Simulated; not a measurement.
Method: DFT PBE, scalar-relativistic, plane waves, PAW, and for the lanthanide a 4f-in-core norm-conserving potential. All cells share a 690 eV cutoff and Γ-centred k meshes spaced about 0.3 Å⁻¹ or finer (0.25 for metals, 2π included). No spin polarisation.

All energies are static (0 K, no zero-point motion).

Two relaxed structures of SmSb:

A.

```
Sm Sb
1.0
     4.41943    0.00000    0.00000
    -2.20971    3.82734    0.00000
     0.00000    0.00000    7.67362
Sm Sb
2 2
Direct
  0.00000 0.00000 0.00000
  0.00000 0.00000 0.50000
  0.33333 0.66667 0.25000
  0.66667 0.33333 0.75000
```

B.

```
Sm Sb
1.0
     4.44217    0.00000    0.00000
    -2.22109    3.84703    0.00000
     0.00000    0.00000   14.96904
Sm Sb
4 4
Direct
  0.33333 0.66667 0.37828
  0.66667 0.33333 0.87828
  0.66667 0.33333 0.62172
  0.33333 0.66667 0.12172
  0.66667 0.33333 0.25000
  0.33333 0.66667 0.75000
  0.00000 0.00000 0.50000
  0.00000 0.00000 0.00000
```

Task: Which is lower in energy, and by how much?

Result: B is lower, by 52 meV/atom. A has the nickel arsenide type, space group P6_3/mmc (No. 194), 32.4 Å³/atom and no gap on its mesh; B has space group P6_3/mmc (No. 194), 32.0 Å³/atom and no gap. Counting Sb atoms around Sm (those within 1.25 times the shortest such distance or 1.15 times the sum of covalent radii, 1.27 where that leaves under three), A and B both have Sm 6. Both come from trial cells of a structure search, whose lowest cell (rock salt type, Fm-3m, 31.3 Å³/atom) lies 56 meV/atom below the lower of the two. The part of the Crystallography Open Database at hand lists SmSb in space group No. 225, which no cell shown has.

These runs have no spin–orbit coupling, which can matter for Sb. Cells relaxed within their symmetry can be saddle points. Some types were kept out of the candidates beforehand, so the set may lack a known form.

The lanthanide is trivalent by construction, without f bands, f moments or other valences.

Cost: 3 of the runs behind this (PBE cell relaxation; inputs of 2 to 8 atoms) took 19 s to 2.8 min of wall time each, on one thread of Intel Xeon 6975P-C (Granite Rapids). Launch command: `dft run input.yaml --threads 1 --pin off --max-ram 2816MiB --backend cpu --events-out ev --progress --plain --runs-dir out`. The hosts were shared, and the program was a development build.
